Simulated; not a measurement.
The elements of this relaxed trial crystal are hidden behind letters.

```
lattice vectors (Å)
   3.1638    0.0000    0.0000
   0.0000    3.1638    0.0000
   0.0000    0.0000    8.8973
fractional positions
X 0.0000 0.0000 0.7565
X 0.0000 0.0000 0.2435
X 0.5000 0.5000 0.5000
Z 0.5000 0.5000 0.0000
Q 0.0000 0.0000 0.0000
Q 0.5000 0.5000 0.2452
Q 0.0000 0.0000 0.5000
Q 0.5000 0.5000 0.7548
```

The calculation used DFT PBE, scalar-relativistic, plane waves, PAW. The final run on the 8-atom cell used 420 eV, a Γ-centred 12×12×4 mesh, 0.01 eV smearing and no spin polarisation.

| Property | Result |
| --- | --- |
| Space group | P4/mmm (No. 123) |
| Conventional cell | a = 3.164 Å, c = 8.897 Å |
| Volume per atom | 11.13 Å³ |
| Density | 4.86 g/cm³ |
| Energy over the elements | −1.378 eV/atom |
| Gap on the 12×12×4 mesh of the 8-atom cell | 0.28 eV |

Energies are uncorrected and count from the elements' standard states at the same level.

**Question.** X is a d-block element of period 4, Z is a p-block element of period 4 and Q is a p-block element of period 2. Which elements are they?

**Answer.** X = Sc, Z = Ga, Q = N, so the formula is Sc3GaN4. Density times volume gives a mean mass of 4.86 × 11.13/1.6605 = 32.6 u per atom, and this set has 32.6 u. Around Sc on a site of symmetry 4mm lie 6 N at 2.17–2.28 Å and 4 Ga at 3.11 Å; Ga has 6 N at 2.18–2.24 Å and 8 Sc at 3.11 Å; around N on a site of symmetry 4/mmm lie 2 Sc at 2.17 Å and 4 Ga at 2.24 Å; 3 more sites not described. Other sets within the hints have nearly the same mass, so mass alone doesn't settle it; this one was computed.

Kohn–Sham gaps at this level usually fall short of measured ones. A structure relaxed within its symmetry needn't be a true minimum.

Wall times with 8 atoms in the input, where recorded: PBE single point (2 runs), 4.2 to 11 s each; PBE cell relaxation (2 runs), 23 to 30 s each. They ran on one thread of Intel Xeon 6975P-C (Granite Rapids). Launch command: `dft run input.yaml --threads 1 --pin off --max-ram 2560MiB --backend cpu --events-out ev --progress --plain --runs-dir out`. The times give a sense of scale, and aren't a controlled comparison. The hosts were shared, and the program was a development build.
